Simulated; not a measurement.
Theory: DFT PBE, scalar-relativistic, plane waves, PAW, and for the lanthanide a 4f-in-core norm-conserving potential. All cells share a 690 eV cutoff and Γ-centred k meshes spaced about 0.3 Å⁻¹ or finer (0.25 for metals, 2π included). Collinear spin where magnetic atoms keep a moment.

All energies are static (0 K, no zero-point motion).

Two forms of SmVN2 were relaxed alike.

A. (no moments)

```cif
data_structure
_symmetry_space_group_name_H-M 'Amm2'
_symmetry_Int_Tables_number 38
_cell_length_a 3.3480
_cell_length_b 5.5342
_cell_length_c 5.5135
_cell_angle_alpha 90.000
_cell_angle_beta 90.000
_cell_angle_gamma 90.000
_cell_volume 102.16
loop_
_atom_site_label
_atom_site_type_symbol
_atom_site_symmetry_multiplicity
_atom_site_Wyckoff_symbol
_atom_site_fract_x
_atom_site_fract_y
_atom_site_fract_z
_atom_site_occupancy
Sm1 Sm 2 b 0.50000 0.00000 0.87296 1
V1 V 2 a 0.00000 0.00000 0.36157 1
N1 N 4 d 0.00000 0.24988 0.63588 1
```

B. (ferromagnetic moments up to 0.3 μB)

```cif
data_structure
_symmetry_space_group_name_H-M 'P6_3/mmc'
_symmetry_Int_Tables_number 194
_cell_length_a 3.1633
_cell_length_b 3.1633
_cell_length_c 10.7685
_cell_angle_alpha 90.000
_cell_angle_beta 90.000
_cell_angle_gamma 120.000
_cell_volume 93.32
loop_
_atom_site_label
_atom_site_type_symbol
_atom_site_symmetry_multiplicity
_atom_site_Wyckoff_symbol
_atom_site_fract_x
_atom_site_fract_y
_atom_site_fract_z
_atom_site_occupancy
Sm1 Sm 2 d 0.66667 0.33333 0.25000 1
V1 V 2 a 0.00000 0.00000 0.00000 1
N1 N 4 f 0.33333 0.66667 0.10081 1
```

Problem. Which would you expect to be lower, and how large is the difference?

Solution. A is lower, by 152 meV/atom. A has space group Amm2 (No. 38), 12.8 Å³/atom and no gap on its mesh; B has space group P6_3/mmc (No. 194), 11.7 Å³/atom and no gap. Counting N atoms around Sm and V (those within 1.25 times the shortest such distance or 1.15 times the sum of covalent radii; a plus sign parts nearer from farther groups), A has Sm 8, V 2+2 and B has Sm 6, V 6. Their magnetic states differ too. The lower one is the more open, so pressure narrows the difference. In A, Sm has 8 N at 2.53–2.61 Å and 8 V at 3.17–3.28 Å; V is surrounded by 2 N at 1.86 Å, 2 N at 2.05 Å and 8 Sm at 3.17–3.28 Å; N is surrounded by 1 V at 1.86 Å, 1 V at 2.05 Å and 4 Sm at 2.53–2.61 Å. In B, Sm is surrounded by 6 N at 2.43 Å, 6 Sm at 3.16 Å and 6 V at 3.25 Å; around V lie 6 N at 2.12 Å, 6 V at 3.16 Å and 6 Sm at 3.25 Å; N has 3 V at 2.12 Å and 3 Sm at 2.43 Å. Both come from trial cells of a structure search.

The zero gap of Amm2 may come from the functional, which often closes small gaps, or the cell may be a true semimetal. The magnetic state reached may not be the lowest. Trial moments fell under 0.15 μB along the way in Amm2; another start might hold them. Cells relaxed within their symmetry can be saddle points. Some candidate types were left out of the draw beforehand, so a known form may be missing.

The lanthanide is trivalent by construction, without f bands, f moments or other valences.

Wall time of the runs, where recorded: PBE phonon run, 6.9 min on 3 threads; PBE cell relaxation (3 runs, 4 to 8 atoms), 6.5 to 15 min each on one thread. They ran on Intel Xeon at 2.5 GHz (Skylake/Cascade Lake). Launch command of the longest: `dft run input.yaml --threads 1 --pin off --max-ram 2816MiB --backend cpu --events-out ev --progress --plain --runs-dir out`. This isn't a like-for-like benchmark. The hosts were shared with other jobs. The program was a development build.
